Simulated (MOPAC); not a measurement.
Settings test, MOPAC on GaP

Simulated with MOPAC 23.2.5. This is a test of settings. The cell was built from a prototype and was relaxed with r2SCAN in plane waves (unnamed code). Not every such cell is a known phase. All runs are without spin polarisation.

It is hexagonal, P6_3mc (No. 186); a = 3.842 Å, c = 6.337 Å in the conventional setting, 20.25 Å³ an atom. Ga is surrounded by 4 P at 2.36–2.37 Å; P is surrounded by 4 Ga at 2.36–2.37 Å.

The base run uses PM7 on a cluster of 72 atoms.

```
PM7 1SCF GRADIENTS AUX(PRECISION=6) THREADS=1
crystal as a cluster of 3x3x2 conventional cells

Ga -0.000000 1 2.218246 1 0.003744 1
Ga 1.921057 1 1.109123 1 3.172238 1
P -0.000000 1 2.218246 1 2.372626 1
P 1.921057 1 1.109123 1 5.541120 1
Ga -0.000000 1 2.218246 1 6.340731 1
Ga 1.921057 1 1.109123 1 9.509225 1
P -0.000000 1 2.218246 1 8.709613 1
P 1.921057 1 1.109123 1 11.878107 1
Ga -1.921057 1 5.545614 1 0.003744 1
Ga -0.000000 1 4.436491 1 3.172238 1
P -1.921057 1 5.545614 1 2.372626 1
P -0.000000 1 4.436491 1 5.541120 1
Ga -1.921057 1 5.545614 1 6.340731 1
Ga -0.000000 1 4.436491 1 9.509225 1
P -1.921057 1 5.545614 1 8.709613 1
P -0.000000 1 4.436491 1 11.878107 1
Ga -3.842114 1 8.872983 1 0.003744 1
Ga -1.921057 1 7.763860 1 3.172238 1
P -3.842114 1 8.872983 1 2.372626 1
P -1.921057 1 7.763860 1 5.541120 1
Ga -3.842114 1 8.872983 1 6.340731 1
Ga -1.921057 1 7.763860 1 9.509225 1
P -3.842114 1 8.872983 1 8.709613 1
[... 35 lines left out ...]
P 5.763171 1 5.545614 1 2.372626 1
P 7.684228 1 4.436491 1 5.541120 1
Ga 5.763171 1 5.545614 1 6.340731 1
Ga 7.684228 1 4.436491 1 9.509225 1
P 5.763171 1 5.545614 1 8.709613 1
P 7.684228 1 4.436491 1 11.878107 1
Ga 3.842114 1 8.872983 1 0.003744 1
Ga 5.763171 1 7.763860 1 3.172238 1
P 3.842114 1 8.872983 1 2.372626 1
P 5.763171 1 7.763860 1 5.541120 1
Ga 3.842114 1 8.872983 1 6.340731 1
Ga 5.763171 1 7.763860 1 9.509225 1
P 3.842114 1 8.872983 1 8.709613 1
P 5.763171 1 7.763860 1 11.878107 1
Tv 11.526343 1 0.000000 1 0.000000 1
Tv -5.763171 1 9.982105 1 0.000000 1
Tv 0.000000 1 0.000000 1 12.673974 1
```

Command: `mopac run.mop`. It took 13 s on 1 thread of Arm Neoverse N1 (shared host), peak memory 0.06 GiB.

It converged with a gap of 5.97 eV. MOPAC's gap is a Hartree-Fock orbital gap, usually far wider than a measured one, and its energy is the heat of formation.

Each further run moved one setting: method (Hamiltonian); CUTOFP (reach of the lattice sums in Å); cluster (size of the cluster in conventional cells). Changes are from the base run, which isn't itself converged in every setting; energies of another Hamiltonian, functional, basis or charge aren't compared.

```tsv
setting	how it ended	gap change (eV)	energy change (meV/atom)	time (s)
method = RM1	refused	–	–	0.07
CUTOFP = 10	converged	0.02	-8.4	5.9
method = PM6-ORG	refused	–	–	0.06
method = MNDOD	refused	–	–	0.06
method = PM8 (poor on purpose)	refused	–	–	0.06
cluster = 1x1x1 (poor on purpose)	refused	–	–	0.05
```

With method = RM1 nothing was computed: the Hamiltonian has no parameters for an element here. With method = PM6-ORG nothing was computed: the Hamiltonian has no parameters for an element here. With method = MNDOD nothing was computed: the Hamiltonian has no parameters for an element here. With method = PM8 nothing was computed: the Hamiltonian has no parameters for an element here. With cluster = 1x1x1 nothing was computed: the program stopped at its input check.

The end of the log, shortened, for method = RM1:

```
    NO.       ATOM           X           Y           Z
  P: (RM1): G.B. ROCHA, R.O. FREIRE, A.M.SIMAS, J.J.P. STEWART, J. COMP. CHEM. 27, 1101 (2006)
 DATA ARE NOT AVAILABLE FOR ELEMENT NO. 31
          SOME ELEMENTS HAVE BEEN SPECIFIED FOR WHICH
          NO PARAMETERS ARE AVAILABLE.  CALCULATION STOPPED.
          Parameters for some elements are missing
           Empirical Formula: Ga36 P36  =    72 atoms
 *     Error and normal termination messages reported in this calculation     *
 * Parameters for some elements are missing                                   *
 * JOB ENDED NORMALLY                                                         *
 TOTAL JOB TIME:             0.01 SECONDS
 == MOPAC DONE ==
```
